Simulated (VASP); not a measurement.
Input of a VASP 6.6.1 run:

INCAR

```
SYSTEM = CaF2
PREC = Accurate
ENCUT = 520
EDIFF = 1E-6
ISMEAR = -1
SIGMA = 0.02
LREAL = .FALSE.
LASPH = .TRUE.
NELM = 100
ALGO = Fast
ISIF = 2
LWAVE = .FALSE.
LCHARG = .TRUE.
GGA = PE
LELF = .TRUE.
LVHAR = .TRUE.
NBANDS = 19
```

KPOINTS

```
regular mesh
0
G
  8 8 8
  0 0 0
```

POSCAR

```
CaF2
1.0
    0.0000000000      2.7195929737      2.7195929737
    2.5757265054      0.0000000000      2.7195929737
    2.5757265054      2.7195929737      0.0000000000
Ca F
1 2
Direct
    0.0000000000      0.0000000000      0.0000000000
    0.2500000000      0.2500000000      0.2500000000
    0.7500000000      0.7500000000      0.7500000000
```

Potentials or basis: VASP PAW PBE potentials, release 64 (Ca_sv, F).

Launch:

```bash
$ cat potpaw_PBE.64/Ca_sv/POTCAR potpaw_PBE.64/F/POTCAR > POTCAR
$ mpirun -np 1 vasp_std > vasp.out
```

Task: Predict the pressure.

Result: 9.4 GPa.

Task: Predict the band gap on the k mesh.

Result: 7.38 eV, indirect (least direct gap 7.60 eV).

Stress tensor (GPa, compression positive):
```
13.94  0.00  0.00
 0.00  7.08  0.00
 0.00  0.00  7.08
```

A k mesh can miss the band edges.

The PBE single point behind this (3 atoms in its input) took 75 s (wall time) on one MPI rank of Intel Xeon Platinum 8259CL (Skylake/Cascade Lake). The host was shared, so the time is rough.
